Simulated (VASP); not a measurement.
Write the native input for VASP 6.6.1 that does the following.

| Quantity | Value |
| --- | --- |
| Task | relaxation of the atoms |
| Functional | PBE |
| Dispersion | D3(BJ) |
| Potentials or basis | VASP PAW PBE potentials, release 64 (Cd, Se) |
| Cutoff | 520 eV |
| k mesh | 9 × 9 × 1 |
| Occupations | gaussian, width 0.02 eV |
| Spin | no spin polarisation |
| Dipole correction | yes |
| Further INCAR settings | ALGO = Fast; EDIFF = 1e-06; IBRION = 2; EDIFFG = -0.01; NSW = 60 |

The structure of CdSe lies in POSCAR:

```
CdSe
1.0
    4.3144164402      0.0000000000      0.0000000000
   -2.1572082201      3.8126471834      0.0000000000
    0.0000000000      0.0000000000     28.0000000000
Cd Se
1 1
Direct
    0.3333333333      0.6666666667      0.5061968857
    0.6666666667      0.3333333333      0.4938031143
```

The cell was built by a generator and needn't be a form met in nature.

The cell isn't the ideal one: strain along x -0.020, atoms relaxed.

These files were run (other wordings do the same):

INCAR

```
PREC = Accurate ; ENCUT = 520
EDIFF = 1E-6 ; ISMEAR = 0
SIGMA = 0.02 ; LREAL = F
LASPH = T ; NELM = 100
ALGO = Fast ; ISIF = 2
LWAVE = F ; LCHARG = F
LDIPOL = T ; IDIPOL = 3
DIPOL = 0.5 0.5 0.500 ; GGA = PE
IVDW = 12 ; IBRION = 2
NSW = 60 ; EDIFFG = -0.01
```

KPOINTS

```
Automatic mesh
0
Gamma
  9 9 1
```

Potentials or basis: VASP PAW PBE potentials, release 64 (Cd, Se).

Command:

```bash
$ cat potpaw_PBE.64/Cd/POTCAR potpaw_PBE.64/Se/POTCAR > POTCAR
$ mpirun -np 1 vasp_std > vasp.out
```

Results of the run:

```json
{
 "Energy gained by relaxing": "3.3 meV/atom",
 "Ionic steps": "8",
 "Largest force after relaxing": "0.006 eV/Å",
 "Band gap on the k mesh": "1.31 eV, direct",
 "Dispersion energy per atom": "-0.141 eV"
}
```

Wall time 7.7 min on 1 thread of Intel(R) Xeon(R) 6975P-C (Granite Rapids) (shared host), peak memory 0.69 GiB.
